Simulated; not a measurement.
## Structure optimisation: ytterbium, diamond

Level of theory: DFT, PBE, plane waves (420 eV) with PAW, scalar-relativistic.

k-point mesh 7×7×7, Fermi-Dirac smearing 0.1 eV, no spin polarisation. Cell and atoms relax.

Starting structure:

```
Yb
1.0
     0.00000    3.81970    3.81970
     3.81970    0.00000    3.81970
     3.81970    3.81970    0.00000
Yb
2
Direct
  0.12500 0.12500 0.12500
  0.87500 0.87500 0.87500
```

**Question.** What cell does the relaxation end in?

**Answer.** Fd-3m with a = 8.643 Å; 80.72 Å³ per atom against 55.73 at the start (44.8 %).

**Question.** How much energy does the relaxation gain?

**Answer.** 127.8 meV per atom.

Timing: the PBE relaxation behind this (2 atoms in its input) took 55 s (wall time) on one thread of Intel Xeon Platinum 8259CL (Skylake/Cascade Lake). The host was shared, so the time is rough. The program was a development build.
